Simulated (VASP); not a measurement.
# Co: relaxed cell and band gap, by functional

Co, P6_3/mmc (no. 194), 2 atoms in the cell.

| Functional | Volume (Å³/atom) | Change from the starting volume (fraction) | Gap, path and mesh (eV) | Moment (μB/cell) | Time (s) |
|---|---|---|---|---|---|
| SCAN-L | 10.39 | -0.023 | 0.00 | 3.13 | 2476 |
| rSCAN-L | 10.65 | 0.001 | 0.00 | 3.32 | 3028 |
| r2SCAN-L | 10.69 | 0.005 | 0.00 | 3.33 | 2634 |

Limits: Only one ferromagnetic start was run, so another order may lie lower, and runs that end with different moments don't compare functionals or settings alone; functionals of the density's Laplacian are noisy on the grid, so small differences in pressure and volume may be numerical; row 2: the final static run still shows 0.5 GPa, so the cell isn't fully relaxed.

## Input of the first row

INCAR.step1:
```
SYSTEM = Co
ALGO = Normal
EDIFF = 1E-5
ENCUT = 600
GGA = PE
GGA_COMPAT = .FALSE.
ISIF = 2
ISMEAR = 1
ISPIN = 2
KPAR = 4
LASPH = .TRUE.
LCHARG = .FALSE.
LMAXMIX = 4
LORBIT = 11
LREAL = .FALSE.
LWAVE = .TRUE.
MAGMOM = 2 2
NELM = 150
PREC = Accurate
SIGMA = 0.1
```

INCAR.step2, as INCAR.step1 but for:
```
- EDIFF = 1E-5
- GGA = PE
- ISIF = 2
- LWAVE = .TRUE.
+ EDIFF = 1E-7
+ EDIFFG = -0.005
+ IBRION = 2
+ ISIF = 3
+ ISTART = 1
+ LMIXTAU = .TRUE.
+ LWAVE = .FALSE.
+ METAGGA = SCANL
+ NSW = 60
```

INCAR.step3, as INCAR.step2 but for:
```
- ISTART = 1
- NSW = 60
+ NSW = 40
```

INCAR.step4, as INCAR.step3 but for:
```
- EDIFFG = -0.005
- IBRION = 2
- ISIF = 3
- NSW = 40
+ ISIF = 2
+ NBANDS = 20
```

KPOINTS:
```
k-points
0
Gamma
  12 12 7
```

KPOINTS_OPT:
```
path GMKGALHA,LM,KH
8
line-mode
reciprocal
 0.0000000000  0.0000000000  0.0000000000  G
 0.5000000000  0.0000000000  0.0000000000  M

 0.5000000000  0.0000000000  0.0000000000  M
 0.3333333333  0.3333333333  0.0000000000  K

 0.3333333333  0.3333333333  0.0000000000  K
 0.0000000000  0.0000000000  0.0000000000  G

 0.0000000000  0.0000000000  0.0000000000  G
 0.0000000000  0.0000000000  0.5000000000  A

 0.0000000000  0.0000000000  0.5000000000  A
 0.5000000000  0.0000000000  0.5000000000  L

 0.5000000000  0.0000000000  0.5000000000  L
 0.3333333333  0.3333333333  0.5000000000  H

 0.3333333333  0.3333333333  0.5000000000  H
 0.0000000000  0.0000000000  0.5000000000  A

 0.5000000000  0.0000000000  0.5000000000  L
 0.5000000000  0.0000000000  0.0000000000  M

 0.3333333333  0.3333333333  0.0000000000  K
 0.3333333333  0.3333333333  0.5000000000  H
```

POSCAR.step1:
```
Co
1.0
    2.4719999032      0.0000000000      0.0000000000
   -1.2359999516      2.1408147143      0.0000000000
    0.0000000000      0.0000000000      4.0211440800
Co
2
Direct
    0.6666666667      0.3333333333      0.7500000000
    0.3333333333      0.6666666667      0.2500000000
```

Commands (each step's output is kept before the next begins):
```
cat potpaw_PBE.64/Co/POTCAR > POTCAR
cp INCAR.step1 INCAR
cp POSCAR.step1 POSCAR
mpirun -np 4 vasp_std > vasp.out
cp INCAR.step2 INCAR
mpirun -np 4 vasp_std > vasp.out
cp CONTCAR POSCAR
rm WAVECAR CHG
cp INCAR.step3 INCAR
mpirun -np 4 vasp_std > vasp.out
cp CONTCAR POSCAR
rm WAVECAR CHG
cp INCAR.step4 INCAR
mpirun -np 4 vasp_std > vasp.out
```

Changes of the last row against the first:
```
(steps 2 and 3 and 4)
- METAGGA = SCANL
+ METAGGA = R2SCANL
```

VASP 6.6.1 took 2476 s on 4 cores (Intel Xeon Platinum 8259CL @ 2.50GHz (Skylake/Cascade Lake)), a shared host.
